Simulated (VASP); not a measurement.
BaF$_{2}$ in VASP 6.6.1, single-point calculation

INCAR

```
GGA = PE
SIGMA = 0.05
NELM = 56
LREAL = .FALSE.
NBANDS = 36
EDIFF = 1E-7
LASPH = .TRUE.
IBRION = -1
LCHARG = .FALSE.
ENCUT = 520
NSW = 0
ISMEAR = -5
ISIF = 2
PREC = Accurate
LWAVE = .FALSE.
```

KPOINTS

```
KPOINTS created by Atomic Simulation Environment
0
Gamma
8 8 8
0 0 0
```

POSCAR

```
Ba F
 1.0000000000000000
     0.0600729743000000    3.1107792895999999    3.1107792895999999
     3.1107792895999999    0.0600729743000000    3.1107792895999999
     3.1107792895999999    3.1107792895999999    0.0600729743000000
 Ba  F
   1   2
Cartesian
  0.0000000000000000  0.0000000000000000  0.0000000000000000
  1.5566371348265027  1.5566371348265029  1.5566371348265025
  4.7249944186734973  4.7249944186734973  4.7249944186734973
```

The recommended PBE PAW datasets give the neutral cell 24 valence electrons.

Command

```
mpirun -np 1 vasp_std
```

**Question.** Predict the outcome of this run.

**Answer.** It converged. Results: gap between bands v and c on the k mesh 6.84 eV; least direct gap on the k mesh 6.92 eV; pressure 3.7 GPa. Band v is the last that the valence electrons fill when counted band by band, and c is the next.

OSZICAR

```
N       E                     dE             d eps       ncg     rms          rms(c)
DAV:   1     0.128441960553E+03    0.12844E+03   -0.11574E+04  4680   0.622E+02
DAV:   2    -0.132875650867E+02   -0.14173E+03   -0.13639E+03  5716   0.183E+02
DAV:   3    -0.187731110876E+02   -0.54855E+01   -0.54337E+01  5844   0.283E+01
DAV:   4    -0.188408647803E+02   -0.67754E-01   -0.67735E-01  5480   0.331E+00
DAV:   5    -0.188413042089E+02   -0.43943E-03   -0.43942E-03  5512   0.234E-01    0.866E+00
DAV:   6    -0.170687741963E+02    0.17725E+01   -0.42138E+00  5144   0.114E+01    0.426E+00
DAV:   7    -0.170552874424E+02    0.13487E-01   -0.17277E-01  5476   0.185E+00    0.230E+00
DAV:   8    -0.170733851068E+02   -0.18098E-01   -0.61544E-02  5076   0.146E+00    0.299E-01
DAV:   9    -0.170775536730E+02   -0.41686E-02   -0.42193E-03  5472   0.319E-01    0.144E-01
DAV:  10    -0.170808359827E+02   -0.32823E-02   -0.17679E-03  5308   0.186E-01    0.318E-02
DAV:  11    -0.170808439146E+02   -0.79318E-05   -0.12212E-04  5684   0.601E-02    0.221E-02
DAV:  12    -0.170808575094E+02   -0.13595E-04   -0.27065E-05  5136   0.236E-02    0.508E-03
DAV:  13    -0.170808579732E+02   -0.46380E-06   -0.11134E-06  5652   0.573E-03    0.108E-03
DAV:  14    -0.170808583714E+02   -0.39825E-06   -0.30211E-07  5112   0.253E-03    0.479E-04
DAV:  15    -0.170808583999E+02   -0.28504E-07   -0.12885E-08  5052   0.603E-04
   1 F= -.17080858E+02 E0= -.17080858E+02  d E =0.000000E+00
```

Standard output (part)

```
POSCAR found type information on POSCAR BaF
 POSCAR found :  2 types and       3 ions
 LDA part: xc-table for (Slater+PW92), standard interpolation
 POSCAR, INCAR and KPOINTS ok, starting setup
 WAVECAR not read
 entering main loop
```

On sound settings PBE gives a gap of 6.84 eV on its mesh and a pressure of 3.6 GPa for the intended cell.

Cost: the VASP run behind this (3 atoms in its input) took 1.7 min of wall time on one MPI rank of Intel Xeon Platinum 8488C. The host was shared with other jobs, which can slow a run.
